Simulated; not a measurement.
Computed with DFT PBE, scalar-relativistic, plane waves, PAW. Several structures of SrZrO2 from a search were relaxed, and the powder pattern of one of them was computed from 10° to 70° in 2θ (λ = 1.5406 Å).

Cu Kα1 powder pattern (kinematic, no thermal factors).
```tsv
2θ (°)	relative intensity
24.32	3
29.90	40
32.36	100
38.91	1
42.79	32
49.83	10
54.65	44
59.21	12
62.12	10
67.74	15
```

**Question.** Which structure gives it?
A. Space group P6_3/mmc (No. 194), hexagonal, a = 3.301 Å, c = 11.880 Å. Around Sr lie 6 O at 2.50 Å, 6 Sr at 3.30 Å and 6 Zr at 3.53 Å; around Zr lie 6 O at 2.34 Å, 6 Zr at 3.30 Å and 6 Sr at 3.53 Å; O has 3 Zr at 2.34 Å, 3 Sr at 2.50 Å and 1 O at 2.71 Å.
B. Space group P-6m2 (No. 187), hexagonal, a = 3.299 Å, c = 5.954 Å. Around Sr lie 6 O at 2.50 Å, 6 Sr at 3.30 Å and 6 Zr at 3.53 Å; Zr has 6 O at 2.33 Å, 6 Zr at 3.30 Å and 6 Sr at 3.53 Å; around O lie 3 Zr at 2.33 Å, 3 Sr at 2.50 Å and 1 O at 2.70 Å.
C. Space group P4/mmm (No. 123), tetragonal, a = 4.223 Å, c = 3.657 Å. Sr is surrounded by 8 O at 2.79 Å and 8 Zr at 3.50 Å; Zr is surrounded by 4 O at 2.11 Å and 8 Sr at 3.50 Å; around O lie 2 Zr at 2.11 Å and 4 Sr at 2.79 Å.

**Answer.** C. Its strongest line, at 2θ = 32.36°, has d = λ/(2 sin θ) = 2.764 Å and is the (1 0 1) reflection of the conventional P4/mmm cell with a = 4.223 Å, c = 3.657 Å. The others have their strongest lines at 34.8° (P6_3/mmc); 34.8° (P-6m2). In energy it is the lowest of those shown.

These are computed cells and needn't be stable.

Timing: 3 of the runs behind this (PBE cell relaxation; inputs of 4 to 8 atoms) needed 65 s to 3.4 min of wall time each, on one thread of Intel Xeon at 2.5 GHz (Skylake/Cascade Lake). Launch command: `dft run input.yaml --threads 1 --pin off --max-ram 2560MiB --backend cpu --events-out ev --progress --plain --runs-dir out`. The hosts were shared, so the times are rough. The program was a development build.
